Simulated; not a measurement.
## Equation of state of nickel, hcp

Method: DFT, RPBE, plane waves (420 eV) with PAW, scalar-relativistic. The PAW files were generated under PBE, with cores re-solved for the functional.

The cell is scaled uniformly from the relaxed one, with fractional coordinates and shape fixed. Energies are extrapolated to zero smearing, pressures are those at the given smearing. Magnetic state: ferromagnetic.

```json
{"V (Å³/atom)": "9.910", "E − E₀ (meV/atom)": "111.5", "P (GPa)": "30.55", "sphere moment (μB)": "0.63"}
{"V (Å³/atom)": "10.360", "E − E₀ (meV/atom)": "44.9", "P (GPa)": "17.77", "sphere moment (μB)": "0.66"}
{"V (Å³/atom)": "10.811", "E − E₀ (meV/atom)": "10.0", "P (GPa)": "7.75", "sphere moment (μB)": "0.69"}
{"V (Å³/atom)": "11.261", "E − E₀ (meV/atom)": "0.0", "P (GPa)": "-0.13", "sphere moment (μB)": "0.72"}
{"V (Å³/atom)": "11.712", "E − E₀ (meV/atom)": "9.7", "P (GPa)": "-6.38", "sphere moment (μB)": "0.74"}
{"V (Å³/atom)": "12.162", "E − E₀ (meV/atom)": "35.2", "P (GPa)": "-11.32", "sphere moment (μB)": "0.76"}
{"V (Å³/atom)": "12.613", "E − E₀ (meV/atom)": "73.0", "P (GPa)": "-15.20", "sphere moment (μB)": "0.77"}
```

(1) Fit a third-order Birch-Murnaghan equation.

## Answers

(1) V₀ = 11.25 Å³/atom, B₀ = 176 GPa, B₀′ = 4.8.

Timing: 7 timed runs behind this (RPBE equation of state; inputs of 2 atoms) took 6.9 to 8.4 s of wall time each (median 7.5 s), on 2 threads of Arm Neoverse V2. The hosts were shared, and the program was a development build.
